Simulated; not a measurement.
The cell is RbBr, NiAs type; cell and atoms were relaxed with r2SCAN. It is hexagonal, P6_3/mmc (No. 194); a = 4.771 Å, c = 8.410 Å in the conventional setting, 41.45 Å³ an atom. Rb has 6 Br at 3.47 Å; Br has 6 Rb at 3.47 Å.

4 runs of a PAW code on this cell differ in the functional (and in the settings that go with it). Levels are in eV from each run's valence top; v1 is the last filled band, c1 the first empty one.

Run A, mean stress +0.1 GPa (compression positive):
```tsv
point	v4	v3	v2	v1	c1	c2
Γ	-0.30	-0.14	0.00	0.00	7.23	9.44
M	-0.53	-0.38	-0.36	-0.18	8.87	9.86
K	-0.64	-0.44	-0.44	-0.26	9.85	9.85
A	-0.15	-0.15	-0.15	-0.15	8.44	8.44
```

Run B, mean stress -1.5 GPa (compression positive):
```tsv
point	v4	v3	v2	v1	c1	c2
Γ	-0.29	-0.13	0.00	0.00	3.83	6.02
M	-0.49	-0.36	-0.34	-0.16	5.54	6.42
K	-0.61	-0.42	-0.42	-0.24	6.48	6.48
A	-0.15	-0.15	-0.15	-0.15	5.03	5.03
```

Run C, mean stress 0.0 GPa (compression positive):
```tsv
point	v4	v3	v2	v1	c1	c2
Γ	-0.26	-0.13	0.00	0.00	4.84	6.85
M	-0.47	-0.34	-0.33	-0.15	6.34	7.32
K	-0.58	-0.40	-0.40	-0.23	7.29	7.29
A	-0.14	-0.14	-0.14	-0.14	6.00	6.00
```

Run D, mean stress +0.3 GPa (compression positive):
```tsv
point	v4	v3	v2	v1	c1	c2
Γ	-0.28	-0.13	0.00	0.00	5.39	7.52
M	-0.49	-0.36	-0.34	-0.16	7.00	7.94
K	-0.60	-0.42	-0.42	-0.24	7.96	7.96
A	-0.14	-0.14	-0.14	-0.14	6.57	6.57
```

**Question.** Match the runs to LDA, r2SCAN, HSE06, DDH-PBE0.

**Answer.** A is DDH-PBE0, B is LDA, C is r2SCAN, D is HSE06. In order of the gap: LDA 3.83, r2SCAN 4.84, HSE06 5.39, DDH-PBE0 7.23 eV.

No spin polarisation and no zero-point or thermal motion; the cell was built from a prototype and may be hypothetical.

The runs are scalar-relativistic, without spin-orbit coupling.

The program warns that its thresholds are loose for a hybrid's stress.

The meshes of the hybrids are coarse, so their gaps aren't converged to the digits shown.

Cost: 8 timed runs behind this (inputs of 4 atoms) took 2.5 s to 2 min of wall time each (median 12 s), on 2 threads of Arm Neoverse V2. Among them: LDA single point, 2.5 s; PBE band structure, 5 s; r2SCAN single point, 5.5 s; PBE relaxation, 7 s; r2SCAN relaxation, 17 s; HSE06 single point, 75 s. Launch command: `dft run input.yaml --threads 2 --pin off --max-ram 2211MiB --backend cpu --events-out ev --progress --plain --runs-dir out`. Each time covers all that its run computed. The hosts were shared, so the times are rough. The program was a development build.
